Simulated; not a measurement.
Theory: DFT PBE, scalar-relativistic, plane waves, PAW. Settings: cutoff 420 eV, Γ-centred meshes spaced at most about 0.3 Å⁻¹, and about 0.25 Å⁻¹ or finer for metals (2π included), Gaussian smearing. No spin polarisation.

Each guess is relaxed in cell and atoms at zero pressure, on a coarse mesh first where it starts far from rest and then on a converged one. The steps can't lower the symmetry of the start, but it can rise. Energies are static (0 K, no zero-point motion).

Two unrelaxed guesses for LaTe₄:

A.

```xyz
5
Lattice="3.5946 2.0753 3.9728 -3.5946 2.0753 3.9728 0.0000 -4.1507 3.9728" Properties=species:S:1:pos:R:3 pbc="T T T"
La    0.0000    0.0000    0.5053
Te   -1.5430    0.8908    2.3843
Te    0.0000   -1.7816    2.3843
Te    1.5430    0.8908    2.3843
Te    0.0000    0.0000    5.1021
```

B.

```xyz
5
Lattice="0.0000 4.5226 4.5226 4.5226 0.0000 4.5226 4.5226 4.5226 0.0000" Properties=species:S:1:pos:R:3 pbc="T T T"
La    4.5226    4.5226    4.5226
Te    1.3063    1.3063    1.3063
Te    3.2163    3.2163    1.3063
Te    3.2163    1.3063    3.2163
Te    1.3063    3.2163    3.2163
```

**Question.** Which guess leads to the lower structure, and by how much?

**Answer.** A ends lower, by 288 meV/atom. A: R3m at 35.6 Å³/atom → R3m at 51.3 Å³/atom; B: F-43m at 37.0 Å³/atom → F-43m at 37.9 Å³/atom. Counting Te atoms around La (those within 1.25 times the shortest such distance or 1.15 times the sum of covalent radii), the end of A has La 7 and the end of B has La 12. The end of A holds Te–Te units of three or more atoms (shortest 2.90 Å); in the end of B the shortest Te–Te distance is 3.22 Å, near bonding range too. End of A. Conventional cell: a = 8.254 Å, c = 13.037 Å. La has 7 Te at 3.19–3.29 Å; Te on a site of symmetry m is surrounded by 1 Te at 2.90 Å, 2 La at 3.19–3.29 Å and 2 Te at 3.71 Å; around Te on a site of symmetry 3m lie 3 Te at 2.90 Å and 1 La at 3.20 Å. End of B. Conventional cell: a = 9.115 Å. La has 12 Te at 3.78 Å; around Te lie 6 Te at 3.22–3.23 Å and 3 La at 3.78 Å.

Ends held by symmetry can be saddle points. Neither end is the lowest form computed: that has space group P4mm (No. 99) and lies 29 meV/atom below the better end. These runs have no spin–orbit coupling, which can matter for Te. In R3m, F-43m an odd number of electrons in the primitive cell allows no gap without spin; a larger cell or a magnetic state could open one. Some candidate types were left out of the draw beforehand, so a known form may be missing.
